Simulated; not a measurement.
## LaOF in the PbFCl-type structure

Level of theory: DFT, PBEsol, scalar-relativistic, no spin polarisation; plane waves to 420 eV with PAW datasets, Γ-centred 8×8×4 mesh; PAW files: the program's generated set soft_2.

```yaml
crystal:
  lattice:
    - [3.95231, 0.00000, 0.00000]
    - [0.00000, 3.95231, 0.00000]
    - [0.00000, 0.00000, 5.97237]
  atoms:
    - { symbol: La, position: [0.50000, 0.00000, 0.20846] }
    - { symbol: La, position: [0.00000, 0.50000, 0.79154] }
    - { symbol: O, position: [0.00000, 0.00000, 0.00000] }
    - { symbol: O, position: [0.50000, 0.50000, 0.00000] }
    - { symbol: F, position: [0.50000, 0.00000, 0.61366] }
    - { symbol: F, position: [0.00000, 0.50000, 0.38634] }
```

The Crystallography Open Database holds a cell of this formula and space group, from which this one stands far in volume, proportions or bonds.

(1) What is the high-frequency dielectric tensor ε∞ (density-functional perturbation theory, local fields included)?

(2) Give the Born effective charges (a third of the trace, site by site).

(3) List the optical modes at the zone centre without the LO–TO term, with degeneracy and infrared intensity.

(4) Where do the optical modes lie for q → 0 along (0.00, 0.00, 1.00), with the long-range field?

(5) Where do the optical modes lie for q → 0 along (0.00, 1.00, 0.00), with the long-range field?

Answers:

(1) 
```
3.87 0.00 0.00
0.00 3.87 0.00
0.00 0.00 3.49
```

(2) La 3.98; O -2.52; F -1.46 e.

(3) 
| ω (cm⁻¹) | degeneracy | IR intensity ((D/Å)²/u) |
| --- | --- | --- |
| -49 | 2 | 10.84 |
| 89 | 2 | 0.00 |
| 160 | 2 | 0.00 |
| 229 | 1 | 0.00 |
| 259 | 1 | 19.09 |
| 285 | 1 | 0.00 |
| 324 | 1 | 0.00 |
| 339 | 2 | 54.56 |
| 465 | 2 | 0.00 |
| 504 | 1 | 4.95 |
Negative values stand for imaginary frequencies: the structure is unstable against them.

(4) -49 (×2), 89 (×2), 160 (×2), 229, 285, 324, 339 (×2), 400, 465 (×2), 564 cm⁻¹.

(5) -49, 89 (×2), 101, 160 (×2), 229, 259, 285, 324, 339, 465 (×2), 504, 544 cm⁻¹.

The principal values of ε∞, 3.49, 3.87, give refractive indices of 1.87, 1.97 below the gap, so the crystal is birefringent.

The mean Born charge of La is 3.98 against a formal +3. It exceeds the formal charge because moving the ion changes its mixing with the anions' p states, and electrons flow along the bond.

Semilocal functionals make the gap too small and so ε∞ somewhat too large. These numbers lack spin–orbit coupling.

The zone-centre instability is polar and lies in the layer plane: the doubly degenerate mode at -49 cm⁻¹ is infrared-active and remains imaginary for q along the layer normal. For in-plane q only its transverse component stays unstable, because the macroscopic field stiffens the longitudinal one, leaving polar longitudinal modes at 101 and 544 cm⁻¹.

The coordinates suggest a steric origin. Fluoride occupies the site that the much larger chloride fills in PbFCl, with one short La–F contact along the axis and four much longer ones, so its sideways motion is probably weakly restrained. Enhanced Born charges on both anions add dipolar coupling that favours off-centring. Known LaOF phases are instead fluorite-related, with fluoride held tetrahedrally by lanthanum; the instability therefore probably reflects the chosen arrangement of atoms rather than a ferroelectric tendency of the real compound.

The calculation supports a symmetry-lowering distortion of this cell, but doesn't identify its end point, and a harmonic static dielectric constant would have no physical meaning here.

Cost: the PBEsol phonon run behind this took 79 s (wall time) on 4 threads of Intel Xeon Platinum 8259CL (Skylake/Cascade Lake), with a peak memory of 1.5 GiB. Launch command: `dft run input.yaml --threads 4 --pin off --max-ram 8192MiB --backend cpu --events-out ev --progress --plain --runs-dir out`. The host was shared, and the program was a development build.
